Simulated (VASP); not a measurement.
# WS₂: convergence, self-consistent run

WS₂, P3m1 (no. 156), 6 atoms in the cell. B3LYP; PAW potentials W_sv, S (PBE set). VASP 6.6.1. The cell is changed on purpose: last atom moved by 0.05 Å along z, cell strained by +1.0% along z.

Wanted: stress within 1 GPa.

What the run is for: stress.

Caution: the series after EDIFF ran at its loose choice, so their scatter is partly unfinished convergence.

POSCAR:
```
WS2
1.0
    3.1800000000      0.0000000000      0.0000000000
   -1.5900000000      2.7539607840      0.0000000000
    0.0000000000      0.0000000000     12.6250000000
W S
2 4
Direct
    0.6666666700      0.3333333300      0.7500000000
    0.3333333300      0.6666666700      0.2500000000
    0.6666666700      0.3333333300      0.3750000000
    0.3333333300      0.6666666700      0.8750000000
    0.6666666700      0.3333333300      0.1250000000
    0.3333333300      0.6666666700      0.6290000000
```

The series start from Plane-wave cutoff (eV): 340; k-point mesh: 6 × 6 × 1; FFT grid for exact exchange (PRECFOCK): Normal; Reduction of the exchange mesh (NKRED): 1; Precision mode (PREC): Accurate; Electronic threshold (eV): 1e-6; Bands in all (NBANDS): 40; Aspherical gradient terms in the spheres (LASPH): yes; Electronic algorithm: ALGO=Normal. Each series keeps the choices made before it, and each single choice may use up half of a tolerance. Times cover all steps of a run.

## Plane-wave cutoff (eV)

| Plane-wave cutoff (eV) | Stress, largest deviation (GPa) |
|---|---|
| 260 | 1.3 |
| 300 | 0.5 |
| 340 | 0.1 |
| 390 | 0.1 |
| 470 | 0.1 |
| 590 (reference) | 0.0 |

Chosen: 300, the loosest value from which every tighter one stays within half of the tolerance.

## k-point mesh

| k-point mesh | Stress, largest deviation (GPa) |
|---|---|
| 4 × 4 × 1 | 0.5 |
| 6 × 6 × 1 | 0.3 |
| 6 × 6 × 2 | 0.0 |
| 8 × 8 × 2 (reference) | 0.0 |

Chosen: 4 × 4 × 1.

## FFT grid for exact exchange (PRECFOCK)

| FFT grid for exact exchange (PRECFOCK) | Stress, largest deviation (GPa) |
|---|---|
| Fast | 0.0 |
| Normal | 0.0 |
| Accurate (reference) | 0.0 |

Chosen: Fast.

## Precision mode (PREC)

| Precision mode (PREC) | Stress, largest deviation (GPa) | Time (s) |
|---|---|---|
| SingleN | 0.1 | 40 |
| Normal | 0.0 | 36 |
| Accurate (reference) | 0.0 | 40 |

Chosen: SingleN.

## Electronic threshold (eV)

| Electronic threshold (eV) | Stress, largest deviation (GPa) | Time (s) |
|---|---|---|
| 0.001 | 0.7 | 22 |
| 0.0001 | 0.1 | 27 |
| 1e-5 | 0.0 | 34 |
| 1e-6 | 0.0 | 40 |
| 1e-7 | 0.0 | 46 |
| 1e-8 (reference) | 0.0 | 54 |

Chosen: 0.0001.

## Bands in all (NBANDS)

| Bands in all (NBANDS) | Stress, largest deviation (GPa) | Time (s) |
|---|---|---|
| 27 | 0.1 | 27 |
| 28 | 0.1 | 27 |
| 30 | 0.2 | 26 |
| 32 | 0.2 | 27 |
| 40 | 0.2 | 27 |
| 54 (reference) | 0.0 | 33 |

Chosen: 27.

## Aspherical gradient terms in the spheres (LASPH)

| Aspherical gradient terms in the spheres (LASPH) | Stress, largest deviation (GPa) | Time (s) |
|---|---|---|
| yes | 0.0 | 27 |
| no | 0.0 | 22 |

Chosen: yes; no other choice that stays within half of the tolerance saves 30 % of the time.

## Electronic algorithm

| Electronic algorithm | Stress, largest deviation (GPa) | Time (s) |
|---|---|---|
| ALGO=Normal | 0.0 | 27 |
| ALGO=Normal LFOCKACE=False | 0.2 | 50 |
| ALGO=All ISEARCH=1 | 0.1 | 76 |
| ALGO=All ISEARCH=0 | 0.1 | 68 |
| ALGO=Damped TIME=0.4 | 0.1 | 46 |
| ALGO=Damped TIME=0.1 | 0.2 | 64 |
| ALGO=All ISEARCH=1 LSUBROT=True | 0.1 | 70 |

Chosen: ALGO=Normal.

A joint check of all choices isn't shown.

## The input

INCAR.step1:
```
  ALGO = Normal
  EDIFF = 1E-5
  EFERMI = MIDGAP
  ENCUT = 300
  GGA = PE
  GGA_COMPAT = F
  ISIF = 2
  ISMEAR = 0
  KPAR = 2
  LASPH = T
  LCHARG = F
  LREAL = F
  LWAVE = T
  NBANDS = 27
  NELM = 120
  PREC = SingleN
  SIGMA = 0.03
```

INCAR.step2, as INCAR.step1 but for:
```
- EDIFF = 1E-5
- GGA = PE
- LWAVE = T
+ AEXX = 0.2
+ AGGAC = 0.81
+ AGGAX = 0.72
+ ALDAC = 0.19
+ EDIFF = 1E-4
+ GGA = B3
+ ISTART = 1
+ LHFCALC = T
+ LWAVE = F
+ PRECFOCK = Fast
```

KPOINTS:
```
Automatic mesh
0
Gamma
  4 4 1
  0 0 0
```

Commands (each step's output is kept before the next begins):
```
cat potpaw_PBE.64/W_sv/POTCAR potpaw_PBE.64/S/POTCAR > POTCAR
cp INCAR.step1 INCAR
mpirun -np 8 vasp_std > vasp.out
cp INCAR.step2 INCAR
mpirun -np 8 vasp_std > vasp.out
```

The chosen input took VASP 6.6.1 27 s on 8 cores (Intel Xeon Platinum 8488C (Sapphire Rapids)), a shared host.

## An input that fails: too few electronic steps

The electronic loop stops at its limit of 6 steps.

Changes against the starting input:
```
- NELM = 120
+ NELM = 6
```
